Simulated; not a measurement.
Level of theory: DFT PBE, scalar-relativistic, plane waves, PAW. Settings: cutoff 420 eV, Γ-centred meshes spaced at most about 0.3 Å⁻¹, and about 0.25 Å⁻¹ or finer for metals (2π included), Gaussian smearing. No spin polarisation.

Each guess is relaxed in cell and atoms at zero pressure, on a coarse mesh first where it starts far from rest and then on a converged one. The steps can't lower the symmetry of the start, but it can rise. Energies are static (0 K, no zero-point motion).

Two unrelaxed guesses for Mg₃ZnTe₄:

A.

```xyz
8
Lattice="5.8860 0.0000 0.0000 0.0000 5.8860 0.0000 0.0000 0.0000 5.8860" Properties=species:S:1:pos:R:3 pbc="T T T"
Mg    2.9430    0.0000    2.9430
Mg    0.0000    2.9430    2.9430
Mg    2.9430    2.9430    0.0000
Zn    0.0000    0.0000    0.0000
Te    2.9430    2.9430    2.9430
Te    0.0000    2.9430    0.0000
Te    2.9430    0.0000    0.0000
Te    0.0000    0.0000    2.9430
```

B.

```xyz
8
Lattice="4.1660 0.0000 0.0000 -2.0830 3.6079 0.0000 0.0000 0.0000 13.5671" Properties=species:S:1:pos:R:3 pbc="T T T"
Mg    0.0000    0.0000    6.7835
Mg    0.0000    0.0000   10.1753
Mg    0.0000    0.0000    3.3918
Zn    0.0000    0.0000    0.0000
Te    0.0000    2.4053   11.8712
Te    0.0000    2.4053    5.0876
Te    2.0830    1.2026    1.6959
Te    2.0830    1.2026    8.4794
```

Question: Which guess leads to the lower structure, and by how much?

Answer: B ends lower, by 12 meV/atom. A: Pm-3m at 25.5 Å³/atom → Pm-3m at 26.1 Å³/atom; B: P-3m1 at 25.5 Å³/atom → P-3m1 at 26.1 Å³/atom. Counting Te atoms around Mg and Zn (those within 1.25 times the shortest such distance or 1.15 times the sum of covalent radii, 1.27 where that leaves under three), the end of A and the end of B both have Mg 6, Zn 6. End of A. Conventional cell: a = 5.933 Å. Around Mg lie 6 Te at 2.97 Å; Zn has 6 Te at 2.97 Å; Te on a site of symmetry m-3m is surrounded by 6 Mg at 2.97 Å; 1 more site not described. End of B. Conventional cell: a = 4.209 Å, c = 13.606 Å. Around Mg on a site of symmetry 3m lie 6 Te at 2.98–2.99 Å, 1 Zn at 3.35 Å and 1 Mg at 3.46 Å; around Zn lie 6 Te at 2.92 Å and 2 Mg at 3.35 Å; Te on its first site has 6 Mg at 2.98 Å; 2 more sites not described.

Ends held by symmetry can be saddle points. Neither end is the lowest form computed: that has Mg and Zn ordered on zinc blende sites, space group P-4m2 (No. 115) and lies 116 meV/atom below the better end. For metals, differences of a few meV/atom aren't resolved. Spin–orbit coupling, which can matter for Te, is left out. Some candidate types were left out of the draw beforehand, so a known form may be missing.
